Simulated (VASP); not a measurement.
Crystal: WBr2.

```
W Br
1.0
     6.57746    0.00000    0.00000
     0.00000    6.57746    0.00000
     0.00000    0.00000    3.74888
W Br
2 4
Direct
  0.00000 0.00000 0.00000
  0.50000 0.50000 0.50000
  0.30000 0.30000 0.00000
  0.20000 0.80000 0.50000
  0.70000 0.70000 0.00000
  0.80000 0.20000 0.50000
```

The cell was built by a generator and needn't be a form met in nature.

```yaml
Program: VASP 6.6.1
Task: relaxation of cell and atoms
Functional: PBEsol
Potentials_or_basis: VASP PAW PBE potentials, release 64 (W_sv, Br)
Cutoff: 600 eV
k_mesh: 5 × 5 × 9
Occupations: fermi-dirac, width 0.0207 eV
Spin: no spin polarisation
```

At the start: pressure -10.4 GPa; volume 27.03 Å³/atom.

Task: Where does the relaxation end?

Result: Over 15 steps the energy falls by 227.0 meV/atom and the volume is 22.20 Å³/atom (-17.9 %); space group P4_2/mnm (No. 136, to 0.05 Å).

Step by step:
| step | energy change (eV) | largest force (eV/Å) | pressure (GPa) | volume (Å³) |
| --- | --- | --- | --- | --- |
| 1 | 0.0000 | 0.2860 | -10.36 | 162.19 |
| 2 | -0.5614 | 2.1603 | 12.08 | 124.51 |
| 3 | -0.9710 | 1.3491 | 0.14 | 137.26 |
| 4 | -1.1966 | 0.4025 | 1.23 | 133.24 |
| 5 | -1.1996 | 0.2577 | 1.52 | 132.72 |
| 6 | -1.2294 | 0.0714 | -1.35 | 136.26 |
| 7 | -1.2296 | 0.0846 | -1.16 | 135.98 |
| 8 | -1.2663 | 0.1138 | -1.18 | 135.82 |
| 9 | -1.3466 | 0.1397 | -1.13 | 135.11 |
| 10 | -1.1162 | 0.2098 | 0.72 | 132.63 |
| 11 | -1.3538 | 0.0964 | -1.12 | 134.92 |
| 12 | -1.3545 | 0.0913 | -1.09 | 134.84 |
| 13 | -1.3522 | 0.0550 | 1.57 | 131.24 |
| 14 | -1.3610 | 0.0773 | 0.11 | 133.16 |
| 15 | -1.3618 | 0.0111 | -0.01 | 133.22 |

Final structure:
```
CELL_PARAMETERS angstrom
6.33329 0.00000 0.00000
0.00000 6.33329 0.00000
0.00000 0.00000 3.32131
ATOMIC_POSITIONS crystal
W 0.00000 0.00000 0.00000
W 0.50000 0.50000 0.50000
Br 0.28133 0.28133 0.00000
Br 0.21867 0.78133 0.50000
Br 0.71867 0.71867 0.00000
Br 0.78133 0.21867 0.50000
```

Caveat: the volume moved by over 15 % at a fixed basis, so the end points are rough; the PAW data sets were made with another functional, which shifts forces and pressure a little.

Cost: the PBEsol cell relaxation behind this (6 atoms in its input) took 17 min on one MPI rank of Intel Xeon 6975P-C (Granite Rapids). The command was `mpirun -np 1 vasp_std > vasp.out`. The host was shared, so the time is rough.
